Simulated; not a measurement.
Trial structures of Zr2BeS4: starts and ends

Theory: DFT PBE, scalar-relativistic, plane waves, PAW. All cells share a 420 eV cutoff and Γ-centred k meshes spaced about 0.3 Å⁻¹ or finer (0.25 for metals, 2π included). Collinear spin in cells that started with moments and kept them past the coarse steps, no spin elsewhere.

Each guess was relaxed in cell and atoms at zero pressure, within the symmetry of its start. All energies are static (0 K, no zero-point motion). Coordination counts S atoms around Be and Zr (those within 1.25 times the shortest such distance or 1.15 times the sum of covalent radii; a plus sign parts nearer from farther groups; the shortest distance is added where it is long for a bond; a slash parts the counts of unlike sites).

```json
{"guess": "1", "made from": "Li2CuF4 type", "start group": "Cmmm", "V start (Å³/atom)": "18.1", "end group": "Cmmm", "V end (Å³/atom)": "19.0", "coordination at the end": "Zr 6, Be 4+2", "gap on mesh (eV)": "0", "largest moment (μB)": "-", "E over the lowest end (meV/atom)": "124"}
{"guess": "2", "made from": "LiTa2S4 type", "start group": "P-3m1", "V start (Å³/atom)": "17.5", "end group": "P-3m1", "V end (Å³/atom)": "19.0", "coordination at the end": "Zr 6, Be 6 from 2.4 Å", "gap on mesh (eV)": "0", "largest moment (μB)": "-", "E over the lowest end (meV/atom)": "120"}
{"guess": "3", "made from": "Nb2CuS4 type", "start group": "P3m1", "V start (Å³/atom)": "17.7", "end group": "?", "V end (Å³/atom)": "?", "coordination at the end": "?", "gap on mesh (eV)": "?", "largest moment (μB)": "?", "E over the lowest end (meV/atom)": "?"}
{"guess": "4", "made from": "KV2S4 type", "start group": "Pm", "V start (Å³/atom)": "19.0", "end group": "Pm", "V end (Å³/atom)": "19.0", "coordination at the end": "Zr 6, Be 4", "gap on mesh (eV)": "0", "largest moment (μB)": "-", "E over the lowest end (meV/atom)": "0"}
```

Guess 3 as it starts:

```cif
data_structure
_symmetry_space_group_name_H-M 'P 1'
_symmetry_Int_Tables_number 1
_cell_length_a 3.3596
_cell_length_b 3.3596
_cell_length_c 12.6736
_cell_angle_alpha 90.000
_cell_angle_beta 90.000
_cell_angle_gamma 120.000
_cell_volume 123.88
loop_
_atom_site_label
_atom_site_type_symbol
_atom_site_fract_x
_atom_site_fract_y
_atom_site_fract_z
_atom_site_occupancy
Zr1 Zr 0.33333 0.66667 0.75868 1
Zr2 Zr 0.00000 0.00000 0.24200 1
Be1 Be 0.33333 0.66667 0.53548 1
S1 S 0.33333 0.66667 0.36428 1
S2 S 0.00000 0.00000 0.63224 1
S3 S 0.00000 0.00000 0.87729 1
S4 S 0.33333 0.66667 0.12403 1
```

Question: Predict the end of this guess and its energy over the lowest end.

Answer: It ends in space group P3m1 (No. 156), with a = 3.534 Å, c = 13.137 Å, 20.3 Å³/atom and no gap, with moments up to 0.3 μB. It lies 55 meV/atom over the lowest end, above guess 4 and below guess 2. Counting S atoms around Be and Zr, this end has Zr 3+3/6, Be 1+3 and the lowest (guess 4) has Zr 6, Be 4.

```xyz
7
Lattice="3.5344 0.0000 0.0000 -1.7672 3.0608 0.0000 0.0000 0.0000 13.1372" Properties=species:S:1:pos:R:3 pbc="T T T"
Zr    0.0000    2.0406    9.8506
Zr    0.0000    0.0000    3.3726
Be    0.0000    2.0406    7.0434
S     0.0000    2.0406    5.0352
S     0.0000    0.0000    7.9204
S     0.0000    0.0000   11.3269
S     0.0000    2.0406    1.8779
```

Formation energies are uncorrected and refer to the elements' standard structures at the same level.

Question: Is the lowest end bound against the elements?

Answer: Yes: its formation energy is −1.34 eV/atom. Whether it is stable depends on the other phases of the system, which aren't compared here.

The k mesh leaves some 4 meV/atom of noise in the energy of each metallic cell. Weakly bound directions are ill-defined at this level, which has no dispersion term (P3m1, P-3m1), and this can change margins and order among such cells. A magnetic state wasn't ruled out in cells without spin, among them P-3m1. The reference form of S is held partly by dispersion forces, which this level lacks. Another magnetic order may lie lower. With atoms moved at random, Pm came back. Without a clear test, and held by symmetry: P3m1, P-3m1 and Cmmm. A lower structure may well exist outside this small set. Some types were kept out of the candidates beforehand, so the set may lack a known form.

Time and hardware: 8 of the runs behind this (PBE cell relaxation; inputs of 7 atoms) needed 9.5 s to 7.2 min of wall time each (median 85 s), on one thread of Arm Neoverse V1. Launch command: `dft run input.yaml --threads 1 --pin off --max-ram 2560MiB --backend cpu --events-out ev --progress --plain --runs-dir out`. The hosts were shared, and the program was a development build.
